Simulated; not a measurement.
## EuN (rocksalt structure)

The computed numbers are results of PBE+U (U_eff = 6 eV on Eu 4f), scalar-relativistic (collinear spin) in a plane-wave PAW code at 420 eV, 10×10×10 k-mesh, Gaussian smearing of 0.05 eV; PAW files: the program's generated set soft_2.

```
Eu N
1.0
     0.00000    2.51577    2.51577
     2.51577    0.00000    2.51577
     2.51577    2.51577    0.00000
Eu N
1 1
Direct
  0.50000 0.50000 0.50000
  0.00000 0.00000 0.00000
```

The start was a prototype's sites filled with these elements; the Crystallography Open Database holds the compound in this structure.

Magnetic state: ferromagnetic, site spin moments Eu 5.96; N -0.17 μB.

The run above is the reference. The same cell was run again with other input settings; several of them aren't fit for production, so the rows show the settings' effect and aren't properties of the material.

```tsv
keys changed	outcome	ΔE (meV/atom)	P (GPa)	gap on the mesh (eV)	cell moment (μB)	largest force component (eV/Å)	SCF iterations	rough core-seconds	new warnings
none (reference)	converged	0.0	0.0	metal	6.00	0.000	–	–	–
scf.algorithm: "direct_min"	converged	0.0	0.0	metal	6.00	0.000	31	90	given moment on shells
```

ΔE is the energy with the smearing extrapolated to zero. It is left out where the change alters the Hamiltonian or the spin treatment. The varied runs start from atomic densities (corrected by the program's trained start where that serves), with the default search for lower states unless a row changes it, while the reference went on from a saved state, so a magnet may end in another state whatever the setting.

Q: What happens with these changes: scf.occupations.width: 0.05 → null; scf.occupations.method: "gaussian" → "tetrahedron_uncorrected"; hamiltonian.hubbard: {"sites": [{"species": "Eu", "l": "f", "u_eff": 6.0}]} → {"sites": [{"species": "Eu", "l": "f", "u_eff": 2.0}], "double_counting": "amf"}?

A: outcome converged, P (GPa) -0.8, gap on the mesh (eV) metal, cell moment (μB) 6.00, largest force component (eV/Å) 0.000, SCF iterations 72, rough core-seconds 50, new warnings band table not solved further; reached outside group.

2 further runs (cut off, refused for memory, with changed atoms or starts, or in doubt) are left out.

Of the reference: Open d and f shells can converge to several self-consistent states; this is the one that the run reached. Scalar-relativistic only: spin–orbit splittings of the heavy atoms' levels are missing. The order of the orbitals lowers the symmetry, along an axis that is one of several equivalent ones. Site moments are of spin, integrated over atomic spheres. For an f⁶ shell, the formal count of Eu here, Hund's rules give L = S = 3 and J = 0, a non-magnetic ion. Spin-polarised DFT, with or without U, favours a large spin moment instead, a known failure, so moments and magnetic energies here aren't predictions. The moments were started parallel, and the real magnetic order may be another.
